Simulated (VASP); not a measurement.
WAu:

```
CELL_PARAMETERS angstrom
3.87467 0.00000 0.00000
-1.93734 3.35556 0.00000
0.00000 0.00000 5.68075
ATOMIC_POSITIONS crystal
W 0.66667 0.33333 0.25000
W 0.33333 0.66667 0.75000
Au 0.00000 0.00000 0.00000
Au 0.00000 0.00000 0.50000
```

The cell was built by a generator and needn't be a form met in nature.

| Item | Value |
| --- | --- |
| Program | VASP 6.6.1 |
| Task | relaxation of cell and atoms |
| Functional | PBE |
| Potentials or basis | VASP PAW PBE potentials, release 64 (W_sv, Au) |
| Cutoff | 600 eV |
| k mesh | 8 × 8 × 5 |
| Occupations | methfessel-paxton, width 0.1 eV |
| Spin | no spin polarisation |

At the start: pressure 12.3 GPa; volume 18.46 Å³/atom.

How do energy, volume and symmetry change on relaxing?

Over 10 steps the energy falls by 40.4 meV/atom and the volume is 19.57 Å³/atom (+6.0 %); space group P6_3/mmc (No. 194, to 0.05 Å).

The path:
| step | energy change (eV) | largest force (eV/Å) | pressure (GPa) | volume (Å³) |
| --- | --- | --- | --- | --- |
| 1 | 0.0000 | 0.0000 | 12.35 | 73.86 |
| 2 | 0.6089 | 0.0000 | -18.04 | 90.14 |
| 3 | -0.1613 | 0.0000 | -0.56 | 78.54 |
| 4 | -0.1618 | 0.0000 | -0.05 | 78.32 |
| 5 | -0.1617 | 0.0000 | 0.17 | 78.23 |
| 6 | -0.1617 | 0.0000 | 0.16 | 78.23 |
| 7 | -0.1617 | 0.0000 | 0.14 | 78.24 |
| 8 | -0.1617 | 0.0000 | 0.13 | 78.25 |
| 9 | -0.1618 | 0.0000 | 0.10 | 78.26 |
| 10 | -0.1618 | 0.0000 | 0.04 | 78.29 |

Final structure:
```
W Au
1.0
     3.95145    0.00000    0.00000
    -1.97573    3.42206    0.00000
     0.00000    0.00000    5.78993
W Au
2 2
Direct
  0.66667 0.33333 0.25000
  0.33333 0.66667 0.75000
  0.00000 0.00000 0.00000
  0.00000 0.00000 0.50000
```

Cost: the PBE cell relaxation behind this (4 atoms in its input) took 5.4 min on one MPI rank of Intel Xeon Platinum 8259CL (Skylake/Cascade Lake). The command was `mpirun -np 1 vasp_std > vasp.out`. The host was shared, so the time is rough.
